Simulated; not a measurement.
Method: DFT PBE, scalar-relativistic, plane waves, PAW. All cells share a 420 eV cutoff and Γ-centred k meshes spaced at most about 0.3 Å⁻¹ (about 0.25 or finer for metals, 2π included). No spin polarisation.

All energies are static (0 K, no zero-point motion).

Two forms of AlB2As3 were relaxed alike.

1.

```
Al B As
1.0
    -1.78917    1.78917    7.88862
     1.78917   -1.78917    7.88862
     1.78917    1.78917   -7.88862
Al B As
1 2 3
Cartesian
  0.0000 0.0000 0.0000
  0.0000 0.0000 10.6604
  0.0000 0.0000 5.1169
  0.0000 1.7892 6.2810
  1.7892 0.0000 3.9443
  0.0000 1.7892 1.6076
```

2.

```
Al B As
1.0
     1.64049   -7.19633    0.00000
     1.64049    7.19633    0.00000
     0.00000    0.00000    4.06753
Al B As
1 2 3
Direct
  0.00000 0.00000 0.00000
  0.50000 0.00000 0.50000
  0.00000 0.50000 0.50000
  0.50000 0.50000 0.50000
  0.64833 0.35167 0.00000
  0.35167 0.64833 0.00000
```

Question: Which would you expect to be lower, and how large is the difference?

Answer: Cell 1 is lower, by 0.48 eV/atom. Cell 1 has Al and B ordered on zinc blende sites, space group I-4m2 (No. 119), 16.8 Å³/atom and a gap of 0.63 eV on its mesh; cell 2 has space group Cmmm (No. 65), 16.0 Å³/atom and no gap. Counting As atoms around Al and B (those within 1.25 times the shortest such distance or 1.15 times the sum of covalent radii; the shortest distance is added where it is long for a bond), cell 1 has Al 4, B 4 and cell 2 has Al 8, B 4 from 2.6 Å. Cell 2 holds B–B chains (shortest 1.64 Å); in cell 1 the shortest B–B distance is 3.45 Å. The lower one is the more open, so pressure narrows the difference. Both come from invented guesses. Shaken at random and relaxed again, cell 1 came back.

Kohn–Sham gaps at this level usually fall short of measured ones. Cells without such a test can be saddle points.
